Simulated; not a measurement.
# Relaxing osmium (omega (AlB2-type))

Computed with DFT, BLYP, plane waves (420 eV) with PAW, scalar-relativistic. (PAW data from PBE, frozen cores regenerated.)

k-point mesh 9×9×12, Fermi-Dirac smearing 0.1 eV, no spin polarisation. Cell and atoms relax.

Starting structure:

```yaml
crystal:
  lattice:
    - [4.2920416892, 0.0, 0.0]
    - [-2.1460208446, 3.717017137, 0.0]
    - [0.0, 0.0, 2.6310215555]
  atoms:
    - { symbol: Os, position: [0.0, 0.0, 0.0] }
    - { symbol: Os, position: [0.3333333333, 0.6666666667, 0.5] }
    - { symbol: Os, position: [0.6666666667, 0.3333333333, 0.5] }
hamiltonian:
  xc: blyp
  pseudopotentials:
    kind: paw
    paw:
      Os: "pseudopotentials/Os.paw"
basis:
  ecutwfc: 420
  fft_grid_basis: typed
kpoints:
  mp_grid: { grid: [9, 9, 12], shift: [0, 0, 0] }
magnetization:
  spin_polarized: false
scf:
  occupations: { method: fermi_dirac, width: 0.1 }
relax:
  max_steps: 60
  f_tol: 0.01
  cell: {}
```

What cell does the relaxation end in?

P6/mmm with a = 4.383 Å, c = 2.768 Å (c/a = 0.632); 15.35 Å³ per atom against 13.99 at the start (9.7 %).

How much energy does the relaxation gain?

150.2 meV per atom.

Path of the relaxation (the plane waves are chosen anew near the end, which can shift the energy a little):

| step | E − E(final) (meV/atom) | V (Å³/atom) | P (GPa) | max force (eV/Å) |
| --- | --- | --- | --- | --- |
| 0 | 150.17 | 13.991 | 36.22 | 0.000 |
| 1 | 7.18 | 15.591 | -5.26 | 0.000 |
| 2 | 1.11 | 15.381 | -0.91 | 0.000 |
| 3 | 0.62 | 15.334 | 0.19 | 0.000 |
| 4 | 0.61 | 15.345 | 0.01 | 0.000 |
| 5 | 0.00 | 15.345 | 0.04 | 0.000 |
| 6 | 0.00 | 15.347 | 0.00 | 0.000 |
| 7 | 0.00 | 15.347 | 0.00 | 0.000 |

Timing: the BLYP relaxation behind this (3 atoms in its input) took 31 s (wall time) on 2 threads (processor not recorded). The program was a development build.
